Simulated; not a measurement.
# ThAs (WC type): equation of state and elastic constants

An exercise on one series of results from a longer session: the logs are not shown, and one member is left open.

Program: an electronic-structure code. Level of theory: DFT PBEsol, scalar-relativistic, plane waves, PAW. These are calculated values, not measurements.

**The starting structure**

It takes space group P-6m2 (No. 187, hexagonal). Conventional cell: a = 3.984 Å, b = 3.984 Å, c = 3.852 Å, α = 90.00°, β = 90.00°, γ = 120.00°. Th (site symmetry -6m2) is surrounded by 6 As at 3.00 Å. As (site symmetry -6m2) has 6 Th at 3.00 Å as nearest neighbours.

Coordinates:

```xyz
2
Lattice="3.9844 0.0000 0.0000 -1.9922 3.4506 0.0000 0.0000 0.0000 3.8524" Properties=species:S:1:pos:R:3 pbc="T T T"
Th    0.0000    0.0000    0.0000
As    1.9922    1.1502    1.9262
```

This cell comes from an earlier session at PBEsol: 26.483 Å³/atom at 0.00 GPa, on a 10×10×8 mesh.

Volume factors to run: 0.980, 1.020, 0.960, 1.040.

The first run:

input.yaml

```yaml
crystal:
  lattice:
    - [3.9576682711, 0.0, 0.0]
    - [-1.9788341355, 3.4274412626, 0.0]
    - [0.0, 0.0, 3.8265378058]
  atoms:
    - { symbol: Th, position: [0.0, 0.0, 0.0] }
    - { symbol: As, position: [0.6666666667, 0.3333333333, 0.5] }
basis:
  ecutwfc: 420
  ecutrho_ratio: 4
kpoints:
  mp_grid: { grid: [10, 10, 8] }
hamiltonian:
  xc: pbesol
scf:
  occupations: { method: gaussian, width: 0.05 }
output:
  forces: true
  stress: true
  eigenvalues: true
relax:
  f_tol: 0.01
  max_steps: 40
  cell: { stress_tol: 0.1, fix: [volume] }
```

Steps of the session up to this table: Volume × 0.980; Volume × 1.020; Scaling the volume by 0.960; Volume × 1.040.

One of the session's tables, all rows but one given; the rest of the session is left out.

It belongs to the step «The fit». 

```
volume (Å³/atom)  energy (meV/atom)  pressure (GPa)
          25.423              13.02            4.08
          25.953                  ?               ?
          26.483               0.00            0.00
          27.012               2.98           -1.76
          27.542              11.53           -3.37
```

Estimate the missing values for volume (Å³/atom) = 25.953.

Worked estimate for «energy (meV/atom)». A straight line through the neighbours (25.423, 13.02) and (26.483, 0.00) gives 13.02 + (0.00 − 13.02) × (25.953 − 25.423) / (26.483 − 25.423) = 6.51; a parabola fitted to 3 rows on both sides gives 3.34.

As computed: energy (meV/atom): 3.15; pressure (GPa): 1.95. In «energy (meV/atom)» the line misses by +3.36 and the parabola by +0.19.

Wall times with 2 atoms in the input, where recorded: PBEsol fixed-volume relaxation (4 runs), 8.2 to 9.2 s each; PBEsol single point, 9.6 s; PBEsol elastic-constant run, 78 s. They ran on 4 threads of Arm Neoverse V1. Launch command: `dft run input.yaml --threads 4 --pin off --max-ram 4096MiB --backend cpu --events-out ev --progress --plain --runs-dir out`. This isn't a like-for-like benchmark. The hosts were shared, and the program was a development build.
